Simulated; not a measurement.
Structure: AlB2P3 as one 6-atom ordering (I-4m2) on the zincblende lattice, at its r2SCAN minimum. It is tetragonal, I-4m2 (No. 119); a = 3.387 Å, c = 15.028 Å in the conventional setting, 14.36 Å³ an atom. B has 4 P at 2.02 Å; P has 4 B at 2.02 Å; P has 2 B at 2.02 Å and 2 Al at 2.30 Å; Al has 4 P at 2.30 Å.

```cif
data_structure
_symmetry_space_group_name_H-M 'I-4m2'
_symmetry_Int_Tables_number 119
_cell_length_a 3.3866
_cell_length_b 3.3866
_cell_length_c 15.0283
_cell_angle_alpha 90.000
_cell_angle_beta 90.000
_cell_angle_gamma 90.000
_cell_volume 172.36
loop_
_atom_site_label
_atom_site_type_symbol
_atom_site_symmetry_multiplicity
_atom_site_Wyckoff_symbol
_atom_site_fract_x
_atom_site_fract_y
_atom_site_fract_z
_atom_site_occupancy
B1 B 4 e 0.50000 0.50000 0.32375 1
P1 P 2 d 0.50000 0.00000 0.25000 1
P2 P 4 f 0.00000 0.50000 0.10326 1
Al1 Al 2 b 0.50000 0.50000 0.00000 1
```

The questions ask for values computed with a plane-wave code on this geometry. Note: simulated data, non-magnetic, for a generated structure that need not be the stable one.

(1) What gap does PBE give, and where are the band edges?

(2) What does r2SCAN give for the gap (10×10×10 mesh)?

(3) How does the gap change from PBE to HSE06 (6×6×6)?

(4) Roughly how does the cost of the PBE0 run (6×6×6) compare with r2SCAN's (10×10×10)?

(5) What do these levels agree on?

Results:

(1) The PBE gap is indirect, 0.64 eV (Γ to M), below the direct gap of 0.76 eV at Γ.

(2) r2SCAN gives an indirect gap of 0.87 eV, from Γ to Γ–M (0.80 of the way from Γ); the least direct gap is 0.98 eV at Γ. The gap differs by +0.23 eV from PBE's.

(3) With HSE06 the valence top lies at Γ and the conduction bottom at M, 1.36 eV higher; the smallest vertical gap, at Γ, is 1.51 eV. The lowest empty level at X lies only 26 meV higher, so the place of the conduction bottom isn't settled. The gap differs by +0.72 eV from PBE's.

(4) About 11 times as much (16 core-minutes against 90 core-seconds, on 4 threads of Arm Neoverse N1, on a shared host).

(5) r2SCAN covers 32 % of the step from PBE to HSE06, while HSE06 needs about 10 times r2SCAN's rough cost (on a coarser mesh). Among these functionals the gap stays indirect.
